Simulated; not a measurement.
MgSe (rocksalt), relaxed with r2SCAN. It is cubic, Fm-3m (No. 225); conventional cell a = 5.473 Å, 20.49 Å³ an atom. Around Mg lie 6 Se at 2.74 Å; around Se lie 6 Mg at 2.74 Å.

The axes x, y and z are those of this cell:
```xyz
2
Lattice="0.0000 2.7363 2.7363 2.7363 0.0000 2.7363 2.7363 2.7363 0.0000" Properties=species:S:1:pos:R:3 pbc="T T T"
Mg    0.0000    0.0000    0.0000
Se    2.7363    2.7363    2.7363
```

Unstrained: The PBE gap is indirect, 1.805 eV (Γ to X), below the direct gap of 2.529 eV at Γ. r2SCAN gives an indirect gap of 2.477 eV, from Γ to X; the least direct gap is 3.438 eV at Γ. The HSE06 gap is indirect, 2.656 eV (Γ to X), below the direct gap of 3.525 eV at Γ. Meshes: PBE 8×8×8, r2SCAN 8×8×8, HSE06 6×6×6. Strains are changes of length per length. After each strain the atoms were relaxed again with r2SCAN within the symmetry that the strain leaves, so tilts or polar shifts that break it weren't tested; points keep the names that they have in the unstrained zone. Calculated for a static, non-magnetic cell.

**Question.** Apply isotropic +5.25 % on every length. How far does the gap move, against the unstrained cell?

**Answer.** PBE: the gap goes from 1.805 to 1.539 eV (-0.266 eV). r2SCAN: the gap goes from 2.477 to 2.198 eV (-0.279 eV). HSE06: the gap goes from 2.656 to 2.347 eV (-0.309 eV). The r2SCAN energy rises by 90.0 meV an atom.

**Question.** Apply biaxial -4.2 % in x and y, z held. How far does the gap move, against the unstrained cell?

**Answer.** PBE: the gap goes from 1.805 to 1.758 eV (-0.047 eV); with r2SCAN the top three valence levels at Γ, degenerate before, become 1+2 from the top over 192 meV. r2SCAN: the gap goes from 2.477 to 2.433 eV (-0.044 eV). HSE06: the gap goes from 2.656 to 2.610 eV (-0.046 eV). The r2SCAN energy rises by 42.4 meV an atom.

**Question.** Estimate what uniaxial -2.76 % along x, other directions held does to the gap.

**Answer.** PBE: the gap goes from 1.805 to 1.725 eV (-0.080 eV); with r2SCAN the top three valence levels at Γ, degenerate before, become 2+1 from the top over 146 meV. r2SCAN: the gap goes from 2.477 to 2.393 eV (-0.084 eV). HSE06: the gap goes from 2.656 to 2.570 eV (-0.086 eV). The r2SCAN energy rises by 6.7 meV an atom.

The runs are scalar-relativistic, without spin-orbit coupling.

The meshes of the hybrids are coarse, so their gaps aren't converged to the digits shown.

The splittings at Γ are without spin-orbit coupling, which regroups them where it is of like size or larger.

Wall times with 2 atoms in the input: PBE single point (4 runs), 0.98 to 1.9 s each; r2SCAN single point (4 runs), 2.1 to 3.9 s each; HSE06 single point (4 runs), 42 to 50 s each. They ran on 2 to 4 threads of Arm Neoverse V1 (where recorded). Launch command of the longest: `dft run input.yaml --threads 4 --pin off --max-ram 3686MiB --backend cpu --events-out ev --progress --plain --runs-dir out`. Each time covers all that its run computed. Some hosts were shared with other jobs. The program was a development build.
